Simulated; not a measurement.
## InGa₃N₄ polymorphs, one row open

The calculation used DFT PBE, scalar-relativistic, plane waves, PAW. Settings: cutoff 420 eV, Γ-centred meshes spaced at most about 0.3 Å⁻¹, and about 0.25 Å⁻¹ or finer for metals (2π included), Gaussian smearing. No spin polarisation.

All energies are static (0 K, no zero-point motion). Rows are sorted by volume; energies count from the lowest form computed. Coordination counts N atoms around Ga and In (those within 1.25 times the shortest such distance or 1.15 times the sum of covalent radii).

| row | form | source | atoms | coordination | V (Å³/atom) | gap on mesh (eV) | ΔE (meV/atom) |
| --- | --- | --- | --- | --- | --- | --- | --- |
| 1 | Pmmm | invented | 8 | In 6, Ga 6 | 10.6 | 0 | 424 |
| 2 | P4/mmm | invented | 8 | In 6, Ga 6 | 10.7 | 0 | ? |
| 3 | Pm-3m | invented | 8 | In 6, Ga 6 | 10.7 | 0 | 461 |
| 4 | P-43m | invented | 8 | In 4, Ga 4 | 12.8 | 0.84 | 0 |
| 5 | P3m1 | Materials Project | 8 | In 4, Ga 4 | 12.8 | 0.59 | 9 |

The cell of row 2:

```cif
data_structure
_symmetry_space_group_name_H-M 'P4/mmm'
_symmetry_Int_Tables_number 123
_cell_length_a 3.1260
_cell_length_b 3.1260
_cell_length_c 8.7598
_cell_angle_alpha 90.000
_cell_angle_beta 90.000
_cell_angle_gamma 90.000
_cell_volume 85.60
loop_
_atom_site_label
_atom_site_type_symbol
_atom_site_symmetry_multiplicity
_atom_site_Wyckoff_symbol
_atom_site_fract_x
_atom_site_fract_y
_atom_site_fract_z
_atom_site_occupancy
In1 In 1 d 0.50000 0.50000 0.50000 1
Ga1 Ga 2 g 0.00000 0.00000 0.23537 1
Ga2 Ga 1 c 0.50000 0.50000 0.00000 1
N1 N 1 a 0.00000 0.00000 0.00000 1
N2 N 2 h 0.50000 0.50000 0.23408 1
N3 N 1 b 0.00000 0.00000 0.50000 1
```

Task: How far above the lowest form does the open row lie?

Result: 0.43 eV/atom, which puts it level, within the accuracy, with row 1 and below row 3. Counting N atoms around Ga and In, row 2 has In 6, Ga 6 and the lowest form (row 4) has In 4, Ga 4.

The lowest form is an invented cell; the lowest one relaxed from a database has In and Ga ordered on wurtzite sites, space group P3m1 (No. 156) and lies 9 meV/atom higher.

For metals, differences of a few meV/atom aren't resolved. Kohn–Sham gaps at this level usually fall short of measured ones. The zero gap of Pmmm, P4/mmm, Pm-3m may come from the functional, which often closes small gaps. Cells relaxed within their symmetry can be saddle points. Some candidate types were left out of the draw beforehand, so a known form may be missing.
